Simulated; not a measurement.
The cell is Ga₂AsP as one 4-atom ordering (P3m1) on the wurtzite lattice; cell and atoms were relaxed with r2SCAN. The symmetry is P3m1 (No. 156, trigonal); a = 3.918 Å, c = 6.459 Å in the conventional setting, 21.47 Å³ an atom. Around P lie 4 Ga at 2.37–2.39 Å; around As lie 4 Ga at 2.42–2.46 Å; around Ga lie 1 P at 2.37 Å and 3 As at 2.42 Å; around Ga lie 3 P at 2.39 Å and 1 As at 2.46 Å.

```
CELL_PARAMETERS angstrom
3.91839 0.00000 0.00000
-1.95919 3.39343 0.00000
0.00000 0.00000 6.45881
ATOMIC_POSITIONS crystal
P 0.66667 0.33333 0.99987
As 0.33333 0.66667 0.49884
Ga 0.66667 0.33333 0.63292
Ga 0.33333 0.66667 0.11837
```

The questions ask for values computed with an electronic-structure code on this geometry. No magnetic order and no zero-point or thermal motion; the cell was built from a prototype and may be hypothetical.

Given (12×12×4 mesh): The PBE gap is direct at Γ: 0.89 eV.

Task: How does the gap change from PBE to PBE+SOC (12×12×4)?

Result: The PBE+SOC gap is direct at Γ: 0.81 eV. The gap differs by -0.08 eV from PBE's.

Task: Estimate the gap with r2SCAN on 12×12×4.

Result: With r2SCAN the gap is 1.28 eV and direct, at Γ. The gap differs by +0.39 eV from PBE's.

Task: How does the gap change from PBE to HSE06 (6×6×4)?

Result: HSE06 gives a direct gap of 1.66 eV at Γ. The gap differs by +0.77 eV from PBE's.

Task: What does PBE0 give for the gap (6×6×4 mesh)?

Result: With PBE0 the gap is 2.30 eV and direct, at Γ. The gap differs by +1.41 eV from PBE's.

Task: Roughly how does the cost of the PBE0 run (6×6×4) compare with r2SCAN's (12×12×4)?

Result: About 8 times as much (11 core-minutes against 80 core-seconds, on 2 threads of Arm Neoverse N1, on a shared host).

Task: Going by these computed values, what does each step up buy?

Result: r2SCAN covers 50 % of the step from PBE to HSE06, while HSE06 needs about 8 times r2SCAN's cost (on a coarser mesh). Spin-orbit coupling moves the least or the direct gap by up to 0.09 eV, so it is at the margin where a tenth of an eV counts. Among these functionals the gap stays direct.

Only the levels marked +SOC include spin-orbit coupling.

The meshes of the hybrids are coarse, so their gaps aren't converged to the digits shown.
